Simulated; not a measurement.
**Competing defect configurations in wurtzite ZnO, charge +2**

Calculated with an electronic-structure code (density functional theory, PAW, plane waves); no spin–orbit coupling unless a column names it. Supercell Zn49O48, charge +2, a = 9.690 Å, b = 11.189 Å, c = 10.429 Å, α = 90.00°, β = 90.00°, γ = 90.00°, the single k point (¼, ¼, ¼) without its symmetry partners. All starts hold the same atoms, so total energies compare directly. Each was relaxed with PBEsol in a fixed cell; other functionals are single points on PBEsol atoms.

Starts (places in fractions of the cell):
- start 1: Zn started at a second open point at (0.588, 0.539, 0.594)
- start 2: Zn started in the widest void at (0.667, 0.500, 0.594)
- start 3: Zn started midway between two neighbours at (0.500, 0.500, 0.469)
- start 4: Zn started on an O site and O started in the widest void, 2.47 Å apart on the ideal sites at (0.500, 0.583, 0.439; 0.667, 0.500, 0.594)

Q: Which start is likely to end lowest, and by about how much?

A: PBEsol: start 1, start 2, start 3 (one structure), by 0.02 eV over the next; r²SCAN: start 1, start 2, start 3 (one structure), by 0.01 eV over the next; HSE06: start 1, start 2, start 3 (one structure), by 0.00 eV over the next.

| start | PBEsol energy above the lowest (eV) | r²SCAN energy above the lowest (eV) | HSE06 energy above the lowest (eV) | moment (μB; PBEsol, HSE06) | nearest atoms at the end (Å) |
| --- | --- | --- | --- | --- | --- |
| start 1 | 0.00 | 0.00 | 0.00 | 0 (no spin) | O 2.01, O 2.02, O 2.02, O 2.35 |
| start 2 | 0.00 | 0.00 | 0.00 | 0 (no spin) | O 2.01, O 2.02, O 2.02, O 2.35 |
| start 3 | 0.00 | 0.00 | 0.00 | 0 (no spin) | O 1.85, O 2.01, O 2.01, O 2.16 |
| start 4 | 0.02 | 0.01 | 0.00 | 0 (no spin) | O 1.91, O 2.17, O 2.18, O 2.19 |

The functionals agree on the lowest. The two lowest structures lie within 0.01 eV by HSE06, inside the errors of such a cell. In start 4 an atom moved over 1.2 Å, so the end is another structure than the start's name says.

Nearest atoms count from the first placed atom, else from the first vacant site. Each end is a point of small forces, not tested as a minimum, and a lower structure may exist that no start reached.

Wall-clock times with 97 atoms in the input: r2SCAN single point (4 runs), 4.7 to 6.2 s each; PBEsol relaxation (4 runs), 5.9 to 18 s each; HSE06 single point (4 runs), 38 to 39 s each. They ran on one NVIDIA GB200 GPU, with 8 threads of Arm Neoverse V2. Launch command: `dft run in.yaml --threads 8 --pin off --max-ram 118750MiB --runs-dir r --events-out ev --progress --plain --backend cuda --devices 0, --max-vram 170GiB`. This isn't a like-for-like benchmark. The hosts were shared, and the program was a development build.
